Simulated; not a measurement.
# 7 guesses for Ge₂Sb₂S and where they end

Method: DFT PBE, scalar-relativistic, plane waves, PAW. Settings: cutoff 420 eV, Γ-centred meshes spaced at most about 0.3 Å⁻¹, and about 0.25 Å⁻¹ or finer for metals (2π included), Gaussian smearing. No spin polarisation in the final relaxations.

Each guess was relaxed in cell and atoms at zero pressure, within the symmetry of its start. Temperature and zero-point effects are left out. Coordination counts Ge or Sb atoms around S (for each partner element, those within 1.25 times its shortest distance or 1.15 times the sum of covalent radii, where it is the nearest in units of that sum or under 1.3; the shortest distance is added where it is long for a bond).

```
guess      made from  start group  V start (Å³/atom)  end group  V end (Å³/atom)  coordination at the end  gap on mesh (eV)  E over the lowest end (meV/atom)
    1    random cell       P4/mmm               24.9     P4/mmm             31.7                      S 6                 0                               423
    2   TbP2Pd2 type       I4/mmm               21.0     I4/mmm             23.9           S 8 from 3.4 Å                 0                               150
    3  CaAl2Ge2 type        P-3m1               28.2      P-3m1             23.7           S 6 from 2.8 Å                 0                                 0
    4    random cell         Cmmm               30.1          ?                ?                        ?                 ?                                 ?
    5    random cell        P-3m1               26.6      P-3m1             23.2                      S 6                 0                                40
    6  Er2NiAs2 type     P6_3/mmc               22.9   P6_3/mmc             25.7                      S 3                 0                               210
    7   Nb2B2Mo type       P4/mbm               23.0     P4/mbm             25.4                      S 4                 0                               123
```

Guess 4 as it starts:

```
Ge Sb S
1.0
     2.70457   -3.69707    0.00000
     2.70457    3.69707    0.00000
     0.00000    0.00000    7.52218
Ge Sb S
2 2 1
Direct
  0.68311 0.68311 0.00000
  0.31689 0.31689 0.00000
  0.00000 0.50000 0.00000
  0.50000 0.00000 0.00000
  0.50000 0.50000 0.50000
```

Q: Predict the end of this guess and its energy over the lowest end.

A: It ends in space group Cmmm (No. 65), with a = 6.418 Å, b = 11.765 Å, c = 3.242 Å, 24.5 Å³/atom and no gap. It lies 18 meV/atom over the lowest end, above guess 3 and below guess 5. Counting Ge or Sb atoms around S, this end has S 4 and the lowest (guess 3) has S 6 from 2.8 Å.

```yaml
crystal:
  lattice:
    - [3.20923, -5.88271, 0.00000]
    - [3.20923, 5.88271, 0.00000]
    - [0.00000, 0.00000, 3.24210]
  atoms:
    - { symbol: Ge, position: [0.78731, 0.78731, 0.00000] }
    - { symbol: Ge, position: [0.21269, 0.21269, 0.00000] }
    - { symbol: Sb, position: [0.00000, 0.50000, 0.00000] }
    - { symbol: Sb, position: [0.50000, 0.00000, 0.00000] }
    - { symbol: S, position: [0.50000, 0.50000, 0.50000] }
```

Energies over the elements count from the elements' standard structures at the same level, with no fitted energy shifts.

Q: Is the lowest end bound against the elements?

A: No: its formation energy is +0.14 eV/atom. A positive value: parting into the elements would lower its energy.

Weakly bound directions are ill-defined at this level, which has no dispersion term (P6_3/mmc), and this can change margins and order among such cells. Spin–orbit coupling, which can matter for Sb, is left out. The reference form of S is held partly by dispersion forces, which this level lacks. Cells relaxed within their symmetry can be saddle points. A lower structure may well exist outside this small set. Some types were kept out of the candidates beforehand, so the set may lack a known form.

Cost: 7 of the runs behind this (PBE cell relaxation; inputs of 5 to 10 atoms) took 1.7 to 12 min of wall time each (median 2.1 min), on one thread of Arm Neoverse V2. Launch command: `dft run input.yaml --threads 1 --pin off --max-ram 2560MiB --backend cpu --events-out ev --progress --plain --runs-dir out`. The hosts were shared with other jobs. The program was a development build.
